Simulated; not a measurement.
Rocksalt CsH, relaxed with r2SCAN: the symmetry is Fm-3m (No. 225, cubic); a = 6.379 Å in the conventional setting, 32.44 Å³ an atom. Cs is surrounded by 6 H at 3.19 Å; H is surrounded by 6 Cs at 3.19 Å. The primitive cell holds 2 atoms in 64.88 Å³. The values are computed, non-magnetic, and not measurements.

Computed values: PBE gives a gap of 2.33 eV and PBE0 (25 % exact exchange) 3.97 eV; one over PBE's mean ε∞ is 0.327. HSE06+SOC (4×4×4) gives a least gap of 3.26 eV, direct. r2SCAN's ε∞ is 2.86. On the PBEsol cell (Ω = 61.18 Å³ for two atoms) PBEsol gives ω_TO = 400.9 cm⁻¹, Z* = ±1.133 and ε∞ = 3.293.

Task: Taking the gap as linear in the share of unscreened exchange, estimate the gap of the hybrid whose share is 1/ε∞.

Result: The slope is (3.97 − 2.33)/0.25 = 6.56 eV per unit share, so E_g ≈ 2.33 + 6.56 × 0.327 = 4.48 eV. The run with that share gives 4.49 eV (6×6×6 mesh), +0.01 eV from the straight line.

Task: At what wavelength does absorption set in by HSE06+SOC, excitons left aside?

Result: λ = 1239.84 eV nm/E: 380 nm for the least gap.

Task: What refractive index and reflectivity at normal incidence follow, below the gap and above the phonons?

Result: n = √2.86 = 1.691; R = ((n − 1)/(n + 1))² = (0.691/2.691)² = 6.6 % a face.

Task: Work out the longitudinal frequency.

Result: ω_LO² − ω_TO² = 4π Z*² e²/(ε∞ μ Ω), with μ = 132.91×1.01/133.91 = 1.002 u and e² = 14.400 eV Å; √(eV/(u Å²)) is 521.47 cm⁻¹. That gives 3.13e+05 cm⁻², so ω_LO = √(400.9² + 3.13e+05) = 688.2 cm⁻¹; the program prints 688.5.

Task: What static dielectric constant follows from Lyddane-Sachs-Teller, and how strong is the polar coupling 1/ε∞ − 1/ε⁰?

Result: ε⁰ = ε∞ (ω_LO/ω_TO)² = 3.293 × (688.2/400.9)² = 9.70 (the run: 9.71). 1/ε∞ − 1/ε⁰ = 0.3037 − 0.1030 = 0.2006, the factor that enters the Fröhlich constant.

Only the levels marked +SOC include spin-orbit coupling.

The meshes of the hybrids are coarse, so their gaps aren't converged to the digits shown.

Time and hardware: 11 timed runs behind this took 1.8 s to 2.6 min of wall time each (median 17 s), on 2 threads (processor not recorded). Of these: PBE band structure (2 atoms), 2.4 s; PBEsol relaxation (2 atoms), 4.2 s; PBE relaxation (2 atoms), 7.9 s; r2SCAN relaxation (2 atoms), 10 s; PBEsol phonon run, 18 s; PBE0 single point (2 atoms), 1.8 min. Launch command: `dft run input.yaml --threads 2 --pin off --max-ram 2211MiB --backend cpu --events-out ev --progress --plain --runs-dir out`. The times give a sense of scale, and aren't a controlled comparison. The program was a development build.
